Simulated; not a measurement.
# TiSe (Pm-3m): relaxation of cell and atoms with PBE+D4

Aim: the relaxation of cell and atoms of TiSe with PBE+D4.

All numbers are computed with an electronic-structure code; they aren't measurements. Logs are shortened: lines on timing, memory, paths and dates and some standing lists are left out, and cuts for length are marked.

## Step 1: The crystal as given

Symmetry: Pm-3m, No. 221, cubic system. The conventional cell has a = 3.403 Å, b = 3.403 Å, c = 3.403 Å, α = 90.00°, β = 90.00°, γ = 90.00°. Ti (site symmetry m-3m) has 8 Se at 2.95 Å as nearest neighbours. Se (site symmetry m-3m) has 8 Ti at 2.95 Å as nearest neighbours.

The cell comes from a database or a generator and needn't be the stable form of this composition.

## Step 2: Relaxation of cell and atoms, PBE+D4

Contents of input.yaml:

```yaml
crystal:
  lattice:
    - [3.40340081, 0.0, 0.0]
    - [0.0, 3.40340081, 0.0]
    - [0.0, 0.0, 3.40340081]
  atoms:
    - { symbol: Ti, position: [0.0, 0.0, 0.0] }
    - { symbol: Se, position: [0.5, 0.5, 0.5] }
hamiltonian:
  xc: pbe
  pseudopotentials: { kind: paw }
  dispersion: d4
kpoints:
  mp_grid: { grid: [8, 8, 8] }
scf:
  occupations: { method: fermi_dirac, width: 0.05 }
output:
  forces: true
  stress: true
  eigenvalues: true
  write_density: true
  write_potential: true
  elf: true
  volumetric_format: npy
relax:
  f_tol: 0.01
  max_steps: 40
  cell: { stress_tol: 0.05 }
```

Potentials or basis: built-in PAW.

Started as:

```console
$ dft run input.yaml --threads 2 --pin off --max-ram 5632MiB --backend cpu --events-out ev --progress --plain --runs-dir out
```

Output:

```text
Warning: RAYON_NUM_THREADS=2 ignored (pool sized by the plan → 2); use --threads N
Engine: dft, aarch64-unknown-linux-gnu
Pseudopotentials: kind: paw
Pseudopotential: Ti, paw, valence charge 12, recommended cutoff 420 eV (normal), Ti.paw
Pseudopotential: Se, paw, valence charge 16, recommended cutoff 420 eV (normal), Se.paw
Functional definition: PBE
  parameter kappa = 0.804
  parameter beta = 0.06672455060314922
  exchange = pbe_x(kappa = kappa, mu = beta*pi^2/3)
  correlation = pbe_c(beta = beta)
Crystal: 2 atoms, lattice volume = 39.422 Å³
Basis set: ecut = 420 eV, 751 PW (Γ), exchange–correlation on 48×48×48 points (8 copies of the dense FFT grid, shifted against one another)
Bands: 18, of which v1, the nominal top of the filled ones, is band 14 counted from 1 (13 counted from 0)
Symmetry: 48 space group operations
Space group: Pm-3m (ITA 221), of the structure as read, at distance tolerance 3.4e-5 Å
k-points: 35 of 512
Non-local potential: Ti, projectors of the file, l = 0: 3, l = 1: 2, l = 2: 3, l = 3: 1
Non-local potential: Se, projectors of the file, l = 0: 2, l = 1: 2, l = 2: 3, l = 3: 1
PAW form: soft (Blöchl's): semilocal exchange-correlation on the pseudo side does not see the compensation charge
PAW one-centre angular grid: Ti, 590 points (default); XC on 64 Gauss nodes
PAW one-centre angular grid: Se, 590 points (default); XC on 64 Gauss nodes
Initial density: superposition of atomic densities (neutral atoms: chi_scale 0, normalization atom), corrected by the library's trained network
Initial wavefunctions: pseudopotential atomic-orbital guess
Functional: x = pbe(κ = 0.804, μ = 0.2195149727645171), c = pbe(β = 0.06672455060314922)
SCF iter   1: F=—  HF=-7970.742407 eV  |F-HF|=—  |Δ(HF+E_count)|=         —  Δρ=7.05e-3  dr2=1.41e-2  ethr=1.77e-3  ⟨swp⟩=5.1  Hψ=2579  notcnv=0
preconditioner: auto → none  [metal: Δε(μ)=0.137 eV  Ē_g=6.466 eV  σ=0.050 eV  W_gap=0.49  n_scr=6 (ndim 8)  ℏωp=18.7 eV  f_vac=0.000  D(μ)=0.82/eV (n_scr^D=6)  sad-step TF]
SCF iter   2: F=—  HF=-7970.742208 eV  |F-HF|=—  |Δ(HF+E_count)|=   1.99e-4  Δρ=4.28e-3  dr2=6.26e-3  ethr=5.05e-5  ⟨swp⟩=2.0  Hψ=1022  notcnv=0
SCF iter   3: F=—  HF=-7970.741884 eV  |F-HF|=—  |Δ(HF+E_count)|=   3.24e-4  Δρ=3.95e-4  dr2=6.50e-5  ethr=2.23e-5  ⟨swp⟩=2.0  Hψ=776  notcnv=0
SCF iter   4: F=—  HF=-7970.741803 eV  |F-HF|=—  |Δ(HF+E_count)|=   8.08e-5  Δρ=1.43e-4  dr2=5.50e-6  ethr=2.32e-7  ⟨swp⟩=2.0  Hψ=1144  notcnv=0
SCF iter   5: F=—  HF=-7970.741801 eV  |F-HF|=—  |Δ(HF+E_count)|=   2.33e-6  Δρ=5.01e-5  dr2=6.83e-7  ethr=1.96e-8  ⟨swp⟩=2.0  Hψ=1086  notcnv=0
SCF iter   6: F=-7970.741801 eV  HF=-7970.741801 eV  |F-HF|=1.12e-8  |Δ(HF+E_count)|=   1.50e-7  Δρ=5.35e-6  dr2=8.63e-9  ethr=3.57e-10  ⟨swp⟩=8.0  Hψ=4701  notcnv=0
SCF 1 converged in 6 iterations: F = -7970.741801 eV  dr2 = 8.63e-9
  Residual-converged pass: ⟨swp⟩=1.0  Hψ=770  notcnv=0  max |occ|·‖R‖ = 6.9e-9 eV (tolerance 1.0e-8 eV)  dr2=8.63e-9  dr2_onsite=1.53e-8  max |Δocc| = 1.9e-10
relax step   1: F+E_penalty+E_count = -7970.74180087 eV  Δ(F+E_penalty+E_count) = +0.000e0 eV  max|allowed force component| = 2.104e-30 eV/Å  Δτ_max = 0.0000 Å  P = -16.663 GPa  Ω = 39.422 Å³  (6 SCF iters, dr2 threshold 1.00e-7 eV, accepted)
Crystal: 2 atoms, lattice volume = 33.933 Å³
Basis set: ecut = 420 eV, 691 PW (Γ), exchange–correlation on 48×48×48 points (8 copies of the dense FFT grid, shifted against one another)
Initial density: handed on by an earlier stage of this run
Initial wavefunctions: those handed on with the density
iter 1 solved again at ethr=5.78e-4 eV; its pass at ethr=3.10e-3 eV (dr2=1.62e-1 eV) is discarded
SCF iter   1: F=—  HF=-7971.204902 eV  |F-HF|=—  |Δ(HF+E_count)|=         —  Δρ=1.53e-2  dr2=1.61e-1  ethr=5.78e-4  ⟨swp⟩=1.0  Hψ=3466  notcnv=0
preconditioner: auto → none  [metal: Δε(μ)=0.054 eV  Ē_g=6.959 eV  σ=0.050 eV  W_gap=0.26  n_scr=6 (ndim 8)  ℏωp=20.2 eV  f_vac=0.000  D(μ)=0.82/eV (n_scr^D=6)]
SCF iter   2: F=—  HF=-7971.175966 eV  |F-HF|=—  |Δ(HF+E_count)|=   2.89e-2  Δρ=5.91e-3  dr2=2.40e-2  ethr=5.75e-4  ⟨swp⟩=2.0  Hψ=763  notcnv=0
[... 32 lines left out ...]
Crystal: 2 atoms, lattice volume = 31.867 Å³
iter 1 solved again at ethr=1.26e-8 eV; its pass at ethr=3.10e-3 eV (dr2=3.54e-6 eV) is discarded
SCF iter   1: F=—  HF=-7971.218394 eV  |F-HF|=—  |Δ(HF+E_count)|=         —  Δρ=7.38e-5  dr2=3.34e-6  ethr=1.26e-8  ⟨swp⟩=1.1  Hψ=2728  notcnv=0
preconditioner: auto → none  [metal: Δε(μ)=0.023 eV  Ē_g=7.496 eV  σ=0.050 eV  W_gap=0.12  n_scr=6 (ndim 8)  ℏωp=20.8 eV  f_vac=0.000  D(μ)=0.82/eV (n_scr^D=6)]
SCF iter   2: F=—  HF=-7971.218402 eV  |F-HF|=—  |Δ(HF+E_count)|=   7.23e-6  Δρ=2.88e-5  dr2=5.26e-7  ethr=1.19e-8  ⟨swp⟩=1.3  Hψ=646  notcnv=0
iter 3 did not close the SCF: its close was put off for the readings that it lacked (scf_convergence_deferred on its scf_iter line)
SCF iter   3: F=-7971.218402 eV  HF=-7971.218402 eV  |F-HF|=4.34e-10  |Δ(HF+E_count)|=   1.03e-7  Δρ=2.17e-6  dr2=9.59e-10  ethr=1.88e-9  ⟨swp⟩=2.0  Hψ=768  notcnv=0
iter 4 did not close the SCF: its close was put off for the readings that it lacked (scf_convergence_deferred on its scf_iter line)
SCF iter   4: F=-7971.218402 eV  HF=-7971.218402 eV  |F-HF|=3.18e-11  |Δ(HF+E_count)|=  2.51e-10  Δρ=7.33e-7  dr2=8.72e-11  ethr=3.42e-12  ⟨swp⟩=2.1  Hψ=1075  notcnv=0
iter 5 did not close the SCF: its close was put off for the readings that it lacked (scf_convergence_deferred on its scf_iter line)
SCF iter   5: F=-7971.218402 eV  HF=-7971.218402 eV  |F-HF|=3.64e-12  |Δ(HF+E_count)|=  9.09e-12  Δρ=8.86e-8  dr2=2.24e-12  ethr=1.00e-12  ⟨swp⟩=2.0  Hψ=1040  notcnv=0
SCF iter   6: F=-7971.218402 eV  HF=-7971.218402 eV  |F-HF|=1.82e-12  |Δ(HF+E_count)|=  1.82e-12  Δρ=2.94e-8  dr2=1.69e-13  ethr=1.00e-12  ⟨swp⟩=3.0  Hψ=2374  notcnv=0
SCF 5 converged in 6 iterations: F = -7971.218402 eV  dr2 = 1.69e-13
relax step   5: F+E_penalty+E_count = -7971.21840153 eV  Δ(F+E_penalty+E_count) = -5.955e-6 eV  max|allowed force component| = 1.726e-31 eV/Å  Δτ_max = 0.0000 Å  P = -0.001 GPa  Ω = 31.867 Å³  energy of the carried Pulay correction = +5.270e-4 eV  (6 SCF iters, accepted)
Initial wavefunctions: pseudopotential atomic-orbital guess (no wavefunctions were taken with the density)
iter 1 solved again at ethr=1.14e-8 eV; its pass at ethr=3.10e-3 eV (dr2=3.20e-6 eV) is discarded
SCF iter   1: F=—  HF=-7971.217260 eV  |F-HF|=—  |Δ(HF+E_count)|=         —  Δρ=2.12e-4  dr2=1.60e-6  ethr=1.14e-8  ⟨swp⟩=3.0  Hψ=4268  notcnv=0
preconditioner: auto → none  [metal: Δε(μ)=0.022 eV  Ē_g=7.497 eV  σ=0.050 eV  W_gap=0.11  n_scr=6 (ndim 8)  ℏωp=20.8 eV  f_vac=0.000  D(μ)=0.82/eV (n_scr^D=6)]
SCF iter   2: F=—  HF=-7971.217271 eV  |F-HF|=—  |Δ(HF+E_count)|=   1.15e-5  Δρ=1.06e-4  dr2=4.72e-7  ethr=5.71e-9  ⟨swp⟩=2.0  Hψ=1121  notcnv=0
SCF iter   3: F=—  HF=-7971.217272 eV  |F-HF|=—  |Δ(HF+E_count)|=   1.03e-6  Δρ=2.29e-5  dr2=2.33e-8  ethr=1.69e-9  ⟨swp⟩=2.0  Hψ=912  notcnv=0
SCF iter   4: F=—  HF=-7971.217272 eV  |F-HF|=—  |Δ(HF+E_count)|=   5.59e-8  Δρ=3.84e-6  dr2=1.15e-9  ethr=8.32e-11  ⟨swp⟩=2.0  Hψ=1122  notcnv=0
iter 5 did not close the SCF: its close was put off for the readings that it lacked (scf_convergence_deferred on its scf_iter line)
SCF iter   5: F=-7971.217272 eV  HF=-7971.217272 eV  |F-HF|=9.09e-13  |Δ(HF+E_count)|=   1.70e-9  Δρ=1.66e-7  dr2=5.77e-12  ethr=4.11e-12  ⟨swp⟩=2.7  Hψ=1076  notcnv=0
SCF iter   6: F=-7971.217272 eV  HF=-7971.217272 eV  |F-HF|=1.82e-12  |Δ(HF+E_count)|=  4.55e-12  Δρ=1.56e-8  dr2=4.98e-14  ethr=1.00e-12  ⟨swp⟩=3.1  Hψ=2397  notcnv=0
SCF 6 converged in 6 iterations: F = -7971.217272 eV  dr2 = 4.98e-14
relax step   6: F+E_penalty+E_count = -7971.21727239 eV  Δ(F+E_penalty+E_count) = +1.129e-3 eV  max|allowed force component| = 1.459e-31 eV/Å  Δτ_max = 0.0000 Å  P = +0.023 GPa  Ω = 31.867 Å³  stress off target by 2.26e-2 GPa  SCF on the basis re-selected at this cell (its energy is not comparable with the rows above)  (6 SCF iters)
basis re-selected at this cell: Δ(F+E_penalty+E_count) = +1.129e-3 eV, ΔP = +0.024 GPa vs the last step (what re-selecting the basis moved, of the pressure what is left beyond the Pulay correction that the steps carried, after the strain that the cell walked since its last selection, with what the two solves' SCF thresholds leave and, on support functions, any second-order correction that the steps lacked; it is no measure of the basis error at this ecutwfc). This SCF's stress stands 2.26e-2 GPa from its target on what of the cell is left free (relax.cell.stress_tol is 5.00e-2 GPa) and its largest allowed force component is 1.46e-31 eV/Å (relax.f_tol is 1.00e-2 eV/Å): within both
SCF converged after 6 iterations
Free energy (F): -7971.217272 eV
Harris-Foulkes:  -7971.217272 eV  (|F-HF|=1.82e-12)
Internal energy: -7971.210826 eV  (E = F + TS)
E sigma→0 (E₀):  -7971.214049 eV
Entropy (-TS):   -0.006447 eV (-3.223 meV/atom)
Fermi energy:    15.882359 eV
--- Per-component energies (eV) ---
  E_band       = -415.078951
  E_kinetic    = 395.435978
  E_local      = -2630.742775  (includes V_loc(G=0)·N_el)
  E_nonlocal   = -586.140631
  E_hartree    = 1291.433560
  E_xc         = -204.050706
  E_vxc        = -223.457496  (∫ρ·V_xc dr)
  E_paw        = -2959.701312  (= ΣΔE_a)
  E_vpaw       = 46.959315  (= ΣTr[D̂ρ^β])
  E_aug_tail   = -0.000468  (compensation charges beyond the density's cutoff)
  E_ewald      = -3276.668436
  E_disp       = -0.776035  (pairwise vdW)
  E_smearing   = -0.006447  (= −TS)
  E_closure    = -0.000000  (closes the sum)
  Σ components = -7971.217272   (vs F -7971.217272, Δ=0.00e0)
--- Forces (eV/Å), atoms counted from 1 ---
  atom   1  Ti     0.00000000    -0.00000000    -0.00000000
  atom   2  Se     0.00000000     0.00000000    -0.00000000
  max |Σ_I F_I| component: 2.34e-31 eV/Å
--- Stress (GPa, compression-positive) ---
        0.022564      -0.000000       0.000000
       -0.000000       0.022564       0.000000
        0.000000       0.000000       0.022564
  P = ⅓ Tr σ = 0.0226 GPa (0.226 kbar)
--- Band table (eV; the first three rows and the last of 35) ---
  k-point 0: bands = ["-41.4244", "-32.7238", "-32.7238", "-32.7212", "-32.7212", "-32.7212", "-17.6339", "-17.6339", "-17.6339", "-0.2389", "13.9813", "13.9813", "14.2143", "14.2143", "14.2143", "17.2708", "17.2708", "17.2708"]
  k-point 1: bands = ["-41.4221", "-32.7237", "-32.7228", "-32.7215", "-32.7215", "-32.7212", "-17.6615", "-17.6311", "-17.6311", "-0.0635", "12.2304", "14.0455", "14.0455", "14.0908", "15.2045", "17.2988", "17.5687", "17.5687"]
  k-point 2: bands = ["-41.4165", "-32.7237", "-32.7222", "-32.7222", "-32.7211", "-32.7204", "-17.7278", "-17.6246", "-17.6246", "0.4134", "10.1037", "13.7026", "13.7026", "14.3790", "16.2306", "17.3677", "18.3058", "18.3058"]
  k-point 34: bands = ["-41.3790", "-32.7250", "-32.7250", "-32.7250", "-32.7133", "-32.7133", "-17.7590", "-17.7590", "-17.7590", "3.5104", "9.4536", "9.4536", "9.4536", "18.2514", "18.2514", "18.3295", "18.3295", "18.3295"]
--- Relaxed structure (5 steps of the walk, 5 accepted, 1 SCFs on fresh bases) ---
  F+E_penalty+E_count = -7971.21727239 eV   max|allowed force component| = 1.459e-31 eV/Å   (the final SCF, on the basis selected at the relaxed cell)
  cell:  # Å, volume = 31.8671 Å³
    - [3.1704012015219836, -8.686746519996596e-34, 1.671145462161008e-33]
    - [-2.409418607509448e-33, 3.1704012015219836, -3.851859888774472e-34]
    - [1.542750132535192e-33, -2.5679065925163143e-34, 3.1704012015219836]
  atoms:
    - { symbol: Ti, position: [-9.431399414414981e-35, 2.6407918360362346e-34, -3.77255976576602e-35] }
    - { symbol: Se, position: [0.5, 0.5, 0.5] }
```

It took 5.9 s on 2 threads of Arm Neoverse V2, shared host; peak memory 0.33 GiB.

Results:

```yaml
Free_energy: -7971.2173 eV
Relaxed_volume: 15.93 Å³/atom
Relaxed_cell: a = 3.170 Å, b = 3.170 Å, c = 3.170 Å, α = 90.00°, β = 90.00°, γ = 90.00°
Space_group_after_relaxing_to_0.05_Å: Pm-3m (No. 221)
Energy_gained_by_relaxing: 237.7 meV/atom
Ionic_steps: 6
Pressure_after_relaxing: 0.0 GPa
Band_gap_on_the_k_mesh: none (metal or under the smearing width)
```

The path:
| step | energy change (eV) | largest force (eV/Å) | volume (Å³) |
| --- | --- | --- | --- |
| 1 | 0.0000 | 0.0000 | 39.42 |
| 2 | -0.4299 | 0.0000 | 33.93 |
| 3 | -0.4657 | 0.0000 | 30.94 |
| 4 | -0.4766 | 0.0000 | 31.89 |
| 5 | -0.4766 | 0.0000 | 31.87 |
| 6 | -0.4755 | 0.0000 | 31.87 |

Final structure:
```xyz
2
Lattice="3.1704 0.0000 0.0000 0.0000 3.1704 0.0000 0.0000 0.0000 3.1704" Properties=species:S:1:pos:R:3 pbc="T T T"
Ti    0.0000    0.0000    0.0000
Se    1.5852    1.5852    1.5852
```

Levels at points of the mesh, in eV from the Fermi level:
```tsv
k point	band 10	band 11	band 12	band 13	band 14	band 15	band 16	band 17	band 18
(0.00, 0.00, 0.00)	-16.12	-1.90	-1.90	-1.67	-1.67	-1.67	1.39	1.39	1.39
(0.00, 0.00, -0.50)	-14.58	-8.14	-2.58	-2.58	-1.02	1.59	2.14	3.77	3.77
(0.00, -0.50, -0.50)	-13.82	-6.11	-6.11	-1.92	0.02	0.27	0.27	1.06	2.31
(-0.50, -0.50, -0.50)	-12.37	-6.43	-6.43	-6.43	2.37	2.37	2.45	2.45	2.45
```

Caveat: the volume moved by over 15 %; the plane-wave basis is chosen anew once the cell has moved, so the energies of steps on either side of that aren't comparable; pairwise dispersion overbinds metals, which lowers pressure and volume.
